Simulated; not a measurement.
The cell below belongs to a search over invented structures; it isn't taken from experiment.

Input and command of a plane-wave DFT calculation:

```yaml
crystal:
  lattice:
    - [3.925887723, 0.0081726562, -0.0003156484]
    - [-1.9558661336, 3.3139604349, 0.0482425382]
    - [-0.0009941706, 0.1748774328, 12.0705628855]
  atoms:
    - { symbol: La, position: [0.6671037954, 0.3259035165, 0.3503124324] }
    - { symbol: La, position: [0.6874562328, 0.3492875296, 0.8809730992] }
    - { symbol: La, position: [0.3773831403, 0.6634931855, 0.624137325] }
    - { symbol: Lu, position: [0.351108684, 0.6610398268, 0.1488505575] }
    - { symbol: O, position: [0.6809489325, 0.3265910892, 0.1632751583] }
    - { symbol: O, position: [0.6359917111, 0.3863490219, 0.6805097489] }
    - { symbol: O, position: [0.2750468577, 0.6766733187, 0.3240562674] }
    - { symbol: O, position: [0.2918936394, 0.6062928168, 0.8247674086] }
    - { symbol: O, position: [0.9997066484, 0.9645113463, 0.0141446035] }
    - { symbol: O, position: [0.0333603584, 1.0398583487, 0.4889733992] }
basis:
  ecutwfc: 420
kpoints:
  mp_grid: { grid: [6, 6, 1] }
hamiltonian:
  xc: pbe
scf:
  occupations: { method: gaussian, width: 0.1 }
  lower_state_search: "off"
output:
  forces: true
  stress: true
  eigenvalues: true
relax:
  adjacent_minimum: "off"
  f_tol: 0.025
  max_steps: 60
  cell: { stress_tol: 0.25 }
```

```bash
dft run input.yaml --threads 1 --pin off --max-ram 2560MiB --backend cpu --events-out ev --progress --plain --runs-dir out
```

Processor: Intel(R) Xeon(R) Processor @ 2.70GHz, 1 thread, on a host shared with other jobs.

Q: How long does it run, and how much memory does it take?

A: About 5 min, peak memory 0.52 GiB. It solves 57 bands at 20 k points (after reduction by symmetry) with about 3101 plane waves (on the last cell), in 71 SCF iterations over 9 ionic steps.
